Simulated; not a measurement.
## How far is this C3N4 from the hull?

All numbers below come from DFT PBE, scalar-relativistic, plane waves, PAW. Settings: cutoff 420 eV, Γ-centred meshes spaced at most about 0.3 Å⁻¹ (2π included), Gaussian smearing. No spin polarisation.

The zero of energy is the elements' standard structures at the same level (N₂ as a molecule); no fitted shifts are applied.

These are static total energies at zero pressure. The reference form of C is held partly by dispersion forces, which this level lacks.

The competitors are the elements and 2 reference phases of this chemical system (from databases or known types: C3N4, CN), relaxed at the same level; other known phases may be missing.

The candidate was reached from: C3N4 type. Only a and b repeat, and vacuum parts the sheet from its images along c.

```
CELL_PARAMETERS angstrom
4.78209 0.00000 0.00000
-2.39105 4.14142 0.00000
0.00000 0.00000 23.80000
ATOMIC_POSITIONS crystal
C 0.15673 0.31347 0.29412
C 0.68653 0.84327 0.29412
C 0.15673 0.84327 0.29412
N 0.32633 0.16317 0.29412
N 0.33333 0.66667 0.29412
N 0.83683 0.16317 0.29412
N 0.83683 0.67367 0.29412
```

Question: Where does it stand against these competitors?

Answer: Not stable. Its formation energy is 0.377 eV/atom. The lowest competing mixture at this composition is this:

| phase | space group | source | share of atoms | ΔE_f (eV/atom) |
| --- | --- | --- | --- | --- |
| C | - | element | 0.4286 | -0.0002 |
| N₂ gas | - | element | 0.5714 | 0.000 |

The lowest database cell of C (-0.0002) lies slightly below the reference, hence the non-zero entry.

The mixture lies at 0.000 eV/atom, and the candidate lies 0.38 eV/atom above it. The rivals are bulk phases, so the margin includes the cost of making a free sheet.
